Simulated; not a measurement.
The calculation used DFT PBE, scalar-relativistic, plane waves, PAW. All cells share a 420 eV cutoff and Γ-centred k meshes spaced about 0.3 Å⁻¹ or finer (0.25 for metals, 2π included). No spin polarisation.

All energies are static (0 K, no zero-point motion).

Compare these two cells of Cd2TeO, each relaxed at this level.

A.

```cif
data_structure
_symmetry_space_group_name_H-M 'P-4m2'
_symmetry_Int_Tables_number 115
_cell_length_a 4.1923
_cell_length_b 4.1923
_cell_length_c 5.6653
_cell_angle_alpha 90.000
_cell_angle_beta 90.000
_cell_angle_gamma 90.000
_cell_volume 99.57
loop_
_atom_site_label
_atom_site_type_symbol
_atom_site_symmetry_multiplicity
_atom_site_Wyckoff_symbol
_atom_site_fract_x
_atom_site_fract_y
_atom_site_fract_z
_atom_site_occupancy
Cd1 Cd 2 g 0.50000 0.00000 0.66951 1
Te1 Te 1 a 0.00000 0.00000 0.00000 1
O1 O 1 c 0.50000 0.50000 0.50000 1
```

B.

```cif
data_structure
_symmetry_space_group_name_H-M 'Pna2_1'
_symmetry_Int_Tables_number 33
_cell_length_a 7.1705
_cell_length_b 8.1441
_cell_length_c 6.7205
_cell_angle_alpha 90.000
_cell_angle_beta 90.000
_cell_angle_gamma 90.000
_cell_volume 392.46
loop_
_atom_site_label
_atom_site_type_symbol
_atom_site_symmetry_multiplicity
_atom_site_Wyckoff_symbol
_atom_site_fract_x
_atom_site_fract_y
_atom_site_fract_z
_atom_site_occupancy
Cd1 Cd 4 a 0.13165 0.66442 0.42755 1
Cd2 Cd 4 a 0.53380 0.41303 0.32600 1
Te1 Te 4 a 0.89377 0.38411 0.50312 1
O1 O 4 a 0.43373 0.62923 0.50043 1
```

**Question.** Which is lower in energy, and by how much?

**Answer.** B is lower, by 118 meV/atom. A has space group P-4m2 (No. 115), 24.9 Å³/atom and no gap on its mesh; B has space group Pna2_1 (No. 33), 24.5 Å³/atom and no gap. In A, Cd has 2 O at 2.31 Å and 2 Te at 2.81 Å; Te is surrounded by 4 Cd at 2.81 Å; around O lie 4 Cd at 2.31 Å. In B, Cd on its first site is surrounded by 2 O at 2.24–2.25 Å and 2 Te at 2.89 Å; Te has 4 Cd at 2.85–2.89 Å; O is surrounded by 4 Cd at 2.23–2.25 Å; 1 more site not described. Both come from trial cells of a structure search.

Spin–orbit coupling, which can matter for Te, is left out. The zero gap of P-4m2 may come from the functional, which often closes small gaps. With atoms moved at random, B came back. A had no clear such test and can be a saddle point.

Run times: of two of the runs behind this (PBE cell relaxation; inputs of 4 to 16 atoms), the shorter took 81 s of wall time and the longer 7.5 min, on one thread of Intel Xeon at 2.7 GHz. Launch command: `dft run input.yaml --threads 1 --pin off --max-ram 2560MiB --backend cpu --events-out ev --progress --plain --runs-dir out`. The hosts were shared, so the times are rough. The program was a development build.
